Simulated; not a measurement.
**Ordered cells of (Al,Ga)N on the wurtzite lattice**

Small ordered supercells, each relaxed with r2SCAN; x is the share of Ga. They stand for particular orderings, not for the random alloy. All cells are spin-unpolarised, without nuclear motion, and some may be hypothetical.

- Al₃GaN₄ (Pm, 8 atoms): the symmetry is Pm (No. 6, monoclinic); conventional cell a = 5.038 Å, b = 3.125 Å, c = 5.410 Å, β = 90.0°, 10.65 Å³ an atom. Al has 4 N at 1.89–1.90 Å; Al has 4 N at 1.88–1.90 Å; Ga has 4 N at 1.93–1.96 Å; N has 3 Al at 1.89–1.90 Å and 1 Ga at 1.94 Å; N has 2 Al at 1.88–1.89 Å and 2 Ga at 1.93 Å; N has 4 Al at 1.90 Å; N has 3 Al at 1.89 Å and 1 Ga at 1.96 Å.
- AlGaN₂ (P3m1, 8 atoms): the symmetry is P3m1 (No. 156, trigonal); a = 3.144 Å, c = 10.177 Å in the conventional setting, 10.89 Å³ an atom. Around Al lie 4 N at 1.89–1.90 Å; around Ga lie 4 N at 1.93–1.96 Å; around Al lie 4 N at 1.89–1.91 Å; around N lie 4 Al at 1.89–1.91 Å; around N lie 4 Ga at 1.93–1.96 Å; around N lie 1 Al at 1.89 Å and 3 Ga at 1.93 Å; around N lie 3 Al at 1.90 Å and 1 Ga at 1.96 Å.
- AlGaN₂ (Pmc2_1, 8 atoms): it is orthorhombic, Pmc2_1 (No. 26); conventional cell a = 3.145 Å, b = 5.438 Å, c = 5.092 Å, 10.89 Å³ an atom. Around Al lie 4 N at 1.89 Å; around Ga lie 4 N at 1.94–1.96 Å; around N lie 2 Al at 1.89 Å and 2 Ga at 1.94 Å; around N lie 2 Al at 1.89 Å and 2 Ga at 1.95–1.96 Å.
- AlGa₃N₄ (Pm, 8 atoms): space group Pm (No. 6), monoclinic; a = 5.139 Å, b = 3.163 Å, c = 5.477 Å, β = 90.0° in the conventional setting, 11.13 Å³ an atom. Around Al lie 4 N at 1.89–1.90 Å; around Ga lie 4 N at 1.95–1.96 Å; around Ga lie 4 N at 1.94–1.96 Å; around Ga lie 4 N at 1.94–1.95 Å; around N lie 1 Al at 1.90 Å and 3 Ga at 1.94 Å; around N lie 4 Ga at 1.94–1.95 Å; around N lie 2 Al at 1.90 Å and 2 Ga at 1.96 Å; around N lie 1 Al at 1.89 Å and 3 Ga at 1.95 Å.

d is direct, i indirect.

| cell | x | volume (Å³/atom) | gap, PBE (eV) | gap, r2SCAN (eV) | gap, HSE06 (eV) |
| --- | --- | --- | --- | --- | --- |
| AlN (wurtzite) | 0 | 10.40 | 4.23 d (Γ) | 4.88 d (Γ) | 5.60 d (Γ) |
| Al₃GaN₄ (Pm, 8 atoms) | 0.250 | 10.65 | 3.58 d (Γ) | 4.15 d (Γ) | 4.93 d (Γ) |
| AlGaN₂ (P3m1, 8 atoms) | 0.500 | 10.89 | 2.78 d (Γ) | 3.27 d (Γ) | 4.09 d (Γ) |
| AlGaN₂ (Pmc2_1, 8 atoms) | 0.500 | 10.89 | 3.05 d (Γ) | 3.56 i (Γ–X (0.03) → Γ) | 4.37 i (Γ–X (0.03) → Γ) |
| AlGa₃N₄ (Pm, 8 atoms) | 0.750 | 11.13 | 2.43 d (Γ) | 2.89 d (Γ) | – |
| GaN (wurtzite) | 1 | 11.37 | 1.93 d (Γ) | 2.35 d (Γ) | 3.20 d (Γ) |

Against the straight line between the end members the volume departs by 0.0 % (Al₃GaN₄ (Pm, 8 atoms)), 0.0 % (AlGaN₂ (P3m1, 8 atoms)), 0.0 % (AlGaN₂ (Pmc2_1, 8 atoms)), 0.0 % (AlGa₃N₄ (Pm, 8 atoms)).

The bowing b in E(x) = (1 − x)E₀ + xE₁ − bx(1 − x), cell by cell, from the least HSE06 gaps whatever their kind:
```
                    cell      x  straight line (eV)  gap (eV)  b (eV)
   Al3GaN4 (Pm, 8 atoms)  0.250                5.00      4.93    0.37
  AlGaN2 (P3m1, 8 atoms)  0.500                4.40      4.09    1.24
AlGaN2 (Pmc2_1, 8 atoms)  0.500                4.40      4.37    0.10
```

Spin-orbit coupling is left out.

Where an edge lies off the special points, it is a point of the mesh or the k point where a search put PBE's edge or least direct gap, reused for the other functionals, whose own edges may lie a little apart.

The meshes of the hybrids are coarse, so their gaps aren't converged to the digits shown.

Run times: 31 timed runs behind this (inputs of 4 to 8 atoms) took 2.1 s to 2.3 min of wall time each (median 18 s), on 2 to 4 threads of various AMD EPYC, Arm Neoverse and Intel Xeon processors. Of these: PBE band structure (6 runs), 2.1 to 20 s each on 2 to 4 threads; r2SCAN single point (6 runs), 3.8 to 27 s each on 2 to 4 threads; r2SCAN relaxation (6 runs), 9.6 to 52 s each on 2 to 4 threads; PBE relaxation (6 runs), 14 to 78 s each on 2 to 4 threads; HSE06 single point (5 runs), 24 s to 2.3 min each on 4 threads. Launch command of the longest: `dft run input.yaml --threads 4 --pin off --max-ram 6451MiB --backend cpu --events-out ev --progress --plain --runs-dir out`. The times give a sense of scale, and aren't a controlled comparison. The hosts were shared, and the program was a development build.
